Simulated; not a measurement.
# Electric field gradients in Na2MoO4 under strain

The cell is a structure deposited in the COD, relaxed with PBE at fixed cell and then changed (x compressed by 1 %).

```cif
data_structure
_symmetry_space_group_name_H-M 'P 1'
_symmetry_Int_Tables_number 1
_cell_length_a 6.4410
_cell_length_b 6.4088
_cell_length_c 6.4088
_cell_angle_alpha 60.332
_cell_angle_beta 59.834
_cell_angle_gamma 59.834
_cell_volume 187.06
loop_
_atom_site_label
_atom_site_type_symbol
_atom_site_fract_x
_atom_site_fract_y
_atom_site_fract_z
_atom_site_occupancy
Na1 Na 0.62500 0.62500 0.62500 1
Na2 Na 0.12500 0.62500 0.62500 1
Na3 Na 0.62500 0.62500 0.12500 1
Na4 Na 0.62500 0.12500 0.62500 1
Mo5 Mo 0.00000 0.00000 0.00000 1
Mo6 Mo 0.25000 0.25000 0.25000 1
O7 O 0.88707 0.88707 0.88707 1
O8 O 0.91120 0.36293 0.36293 1
O9 O 0.88707 0.88707 0.33880 1
O10 O 0.36293 0.91120 0.36293 1
O11 O 0.33880 0.88707 0.88707 1
O12 O 0.36293 0.36293 0.36293 1
O13 O 0.88707 0.33880 0.88707 1
O14 O 0.36293 0.36293 0.91120 1
```

Atom numbers follow the list; atoms alike are taken as one site, whose name carries the number of the first.

Computed with an electronic-structure code: DFT, PBE, plane waves and PAW, scalar-relativistic, 420 eV cutoff, Γ-centred 4×4×4 k-points, Fermi–Dirac smearing 0.02 eV.

V_zz is the principal component of the electric field gradient with the largest magnitude, η = (V_xx − V_yy)/V_zz and C_Q = eQV_zz/h. ν_Q = 3|C_Q|/[2I(2I − 1)].

²³Na: I = 3/2, Q = 104.0 mb; ⁹⁷Mo: I = 5/2, Q = 255.0 mb; ¹⁷O: I = 5/2, Q = -25.58 mb. Nuclear quadrupole moments: year-2017 set (Pyykkö).

Q: Which values are expected at the nuclei?

A: 

```json
{"site": "Na", "atoms (order as listed)": "1, 2, 3, 4", "first shell": "6 O at 2.37–2.39 Å", "C_Q (MHz)": "2.53", "η": "0.14", "ν_Q (MHz)": "1.27"}
{"site": "Mo", "atoms (order as listed)": "5, 6", "first shell": "4 O at 1.78 Å", "C_Q (MHz)": "4.09", "η": "0.00", "ν_Q (MHz)": "0.613"}
{"site": "O", "atoms (order as listed)": "7, 8, 9, 10, 11, 12, …", "first shell": "1 Mo at 1.78 Å; also 3 Na at 2.37–2.39 Å", "C_Q (MHz)": "-1.46", "η": "0.03", "ν_Q (MHz)": "0.219"}
```

An axis of threefold or higher order runs through Mo, so V_zz lies along it and η is zero. At O V_zz points along its bond to Mo (within 2°).

Without spin–orbit coupling (the program notes it for Mo) the gradients can shift by some per cent, and by up to a factor of two, as the program warns.

The run took 14 s of wall time (14 s of CPU time) and 0.54 GiB at its peak, on 1 thread of Arm Neoverse V2 (aarch64; 28 cores open to the job, memory cap 2.5 GiB, no GPU), a shared host with a load of 0.8 a core.
